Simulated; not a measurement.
Equation of state of potassium, bcc

Method: DFT, r2SCAN, plane waves (500 eV) with PAW, scalar-relativistic. The PAW files were generated under PBE, with cores re-solved for the functional.

The cell is scaled uniformly from the relaxed one, with fractional coordinates and shape fixed. Energies are extrapolated to zero smearing, pressures are those at the given smearing. Magnetic state: spin not included.

| V (Å³/atom) | E − E₀ (meV/atom) | P (GPa) |
| --- | --- | --- |
| 66.996 | 15.3 | 0.59 |
| 70.041 | 6.6 | 0.36 |
| 73.087 | 1.7 | 0.18 |
| 76.132 | 0.0 | 0.02 |
| 79.177 | 1.0 | -0.10 |
| 82.223 | 4.2 | -0.21 |
| 85.268 | 9.3 | -0.30 |

Problem. Fit a third-order Birch-Murnaghan equation.

Solution. V₀ = 76.42 Å³/atom, B₀ = 3.5 GPa, B₀′ = 3.7.

Run times: 7 timed runs behind this (r2SCAN equation of state) needed 9.8 to 12 s of wall time each (median 10 s), on one thread (processor not recorded). The program was a development build.
